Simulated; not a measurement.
Computed with DFT PBE, scalar-relativistic, plane waves, PAW. All cells share a 420 eV cutoff and Γ-centred k meshes spaced at most about 0.3 Å⁻¹ (about 0.25 or finer for metals, 2π included). No spin polarisation.

These are static total energies at zero pressure.

Two relaxed structures of GaP4:

A.

```yaml
crystal:
  lattice:
    - [4.55497, 0.00000, 0.00000]
    - [-2.27749, 3.94472, 0.00000]
    - [0.00000, 0.00000, 4.81634]
  atoms:
    - { symbol: Ga, position: [0.00000, 0.00000, 0.50000] }
    - { symbol: P, position: [0.33333, 0.66667, 0.00000] }
    - { symbol: P, position: [0.66667, 0.33333, 0.00000] }
    - { symbol: P, position: [0.33333, 0.66667, 0.50000] }
    - { symbol: P, position: [0.66667, 0.33333, 0.50000] }
```

B.

```yaml
crystal:
  lattice:
    - [2.45198, -2.55365, 0.00000]
    - [2.45198, 2.55365, 0.00000]
    - [0.00000, 0.00000, 7.05849]
  atoms:
    - { symbol: Ga, position: [0.50000, 0.50000, 0.00000] }
    - { symbol: P, position: [0.77308, 0.22692, 0.66698] }
    - { symbol: P, position: [0.22692, 0.77308, 0.66698] }
    - { symbol: P, position: [0.22692, 0.77308, 0.33302] }
    - { symbol: P, position: [0.77308, 0.22692, 0.33302] }
```

Question: Which is lower in energy, and by how much?

Answer: B is lower, by 195 meV/atom. A has space group P6/mmm (No. 191), 17.3 Å³/atom and no gap on its mesh; B has space group Cmmm (No. 65), 17.7 Å³/atom and no gap. Counting P atoms around Ga (those within 1.25 times the shortest such distance or 1.15 times the sum of covalent radii; the shortest distance is added where it is long for a bond), A has Ga 6 and B has Ga 4 from 2.7 Å. A holds P–P chains (shortest 2.41 Å); B holds P–P nets (shortest 2.32 Å). Even the lower one lies +0.20 eV/atom against the reference forms of the elements (uncorrected), so neither is stable at this level. In A, around Ga lie 6 P at 2.63 Å; around P on its first site lie 2 P at 2.41 Å and 3 P at 2.63 Å; P on its second site has 2 P at 2.41 Å, 3 Ga at 2.63 Å and 3 P at 2.63 Å. In B, around Ga lie 4 P at 2.73 Å; P is surrounded by 4 P at 2.32–2.46 Å, 1 Ga at 2.73 Å and 1 P at 2.79 Å. Both come from invented guesses.

In P6/mmm, Cmmm an odd number of electrons in the primitive cell allows no gap without spin; a larger cell or a magnetic state could open one. Cells relaxed within their symmetry can be saddle points.
